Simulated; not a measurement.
```
Hg F
1.0
     0.00000    2.75000    2.75000
     2.75000    0.00000    2.75000
     2.75000    2.75000    0.00000
Hg F
1 2
Cartesian
  0.0000 0.0000 0.0000
  1.3750 1.3750 1.3750
  4.1250 4.1250 4.1250
```

```yaml
orbitals: PBE
datasets: all-electron datasets in plane waves (scalar-relativistic, Gaussian nuclei)
k_mesh: 4×4×4
empty_bands: 268
response_cutoff: 200 eV
wave_cutoff: 3630 eV
frequencies: plasmon pole, fitted at 0 and 29.36i eV
q_→_0_term: analytic weight of Carrier, Rohra and Görling
band_sums: cut at the band count
spin-orbit_coupling: off
```

Program: an electronic-structure code. The Kohn-Sham gap (direct at Γ) is 0.94 eV and the electronic dielectric constant on this mesh 3.9.

Problem. What G0W0 gap follows between the same band edges?

Solution. 2.80 eV, a change of +1.87 eV. The valence edge moves by -1.29 eV (Z = 0.79) and the conduction edge by +0.58 eV (Z = 0.85).

The cell is a model at fixed atoms and needn't be the relaxed known crystal. The mesh is coarse, so these are values at the stated settings, not converged ones. Band sums or response are cut, so the gap isn't at its basis limit. Filled d shells converge slowest.
